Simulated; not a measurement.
This HfZr₃Se₈ structure is the end of a relaxation. The cell was found from a structure generator's guess, not taken from experiment.

Computed with an electronic-structure code, DFT PBE, scalar-relativistic, plane waves, PAW. Cutoff 420 eV, Γ-centred mesh, Gaussian smearing, no spin polarisation.

```xyz
12
Lattice="6.5669 0.0000 0.0000 0.0000 7.5840 0.0000 -0.0014 0.0000 6.9178" Properties=species:S:1:pos:R:3 pbc="T T T"
Zr    0.0000    3.7920    0.0000
Zr    3.2834    1.8949    0.0000
Zr    3.2834    5.6891    0.0000
Hf    0.0000    0.0000    0.0000
Se    1.0873    1.8837    1.5805
Se    1.0873    5.7003    1.5805
Se    4.3758    3.7920    1.5848
Se    4.3940    0.0000    1.5803
Se    2.1715    0.0000    5.3375
Se    2.1896    3.7920    5.3330
Se    5.4782    1.8837    5.3373
Se    5.4782    5.7003    5.3373
```

The zero of energy is the elements' standard structures at the same level; no fitted shifts are applied.

Problem. Find its symmetry and describe it.

Solution. P2/m (No. 10), with Zr and Hf ordered on cadmium iodide sites. Conventional cell: a = 6.567 Å, b = 7.584 Å, c = 6.918 Å, β = 90.0°. Around Zr on a site of symmetry 2/m lie 6 Se at 2.70–2.71 Å, 2 Hf at 3.79 Å and 4 Zr at 3.79 Å; Zr on a site of symmetry 2 is surrounded by 6 Se at 2.70–2.71 Å, 4 Zr at 3.79 Å and 2 Hf at 3.79 Å; Hf is surrounded by 6 Se at 2.69 Å and 6 Zr at 3.79 Å; around Se on a site of symmetry 1 lie 1 Hf at 2.69 Å and 2 Zr at 2.71 Å; 2 more sites not described.

Problem. What is its formation energy per atom?

Solution. −1.355 eV/atom. It lies below the elements, which doesn't yet make it stable against other compounds or structures.

Problem. Is it a metal?

Solution. No, the gap on the 6×6×6 mesh is 0.42 eV.

The last run used a 6×6×6 mesh for its 12-atom cell and Gaussian smearing of 0.02 eV. No dispersion correction is applied, so the spacing and binding between layers, chains or molecules are poorly described. These runs have no spin–orbit coupling, which can matter for Hf. Kohn–Sham gaps at this level usually fall short of measured ones. The reference form of Se is held partly by dispersion forces, which this level lacks. A later test with randomly moved atoms ended 2 meV/atom lower on a coarse mesh, in P2 at a loose tolerance, which is no clear verdict on its stability.

Wall times with 12 atoms in the input, where recorded: PBE single point, 16 s; PBE cell relaxation (2 runs), 2.7 to 6.2 min each. They ran on 4 threads of Arm Neoverse V2. Launch command: `dft run input.yaml --threads 4 --pin off --max-ram 8192MiB --backend cpu --events-out ev --progress --plain --runs-dir out`. Each time covers all that its run computed. The hosts were shared with other jobs. The program was a development build.
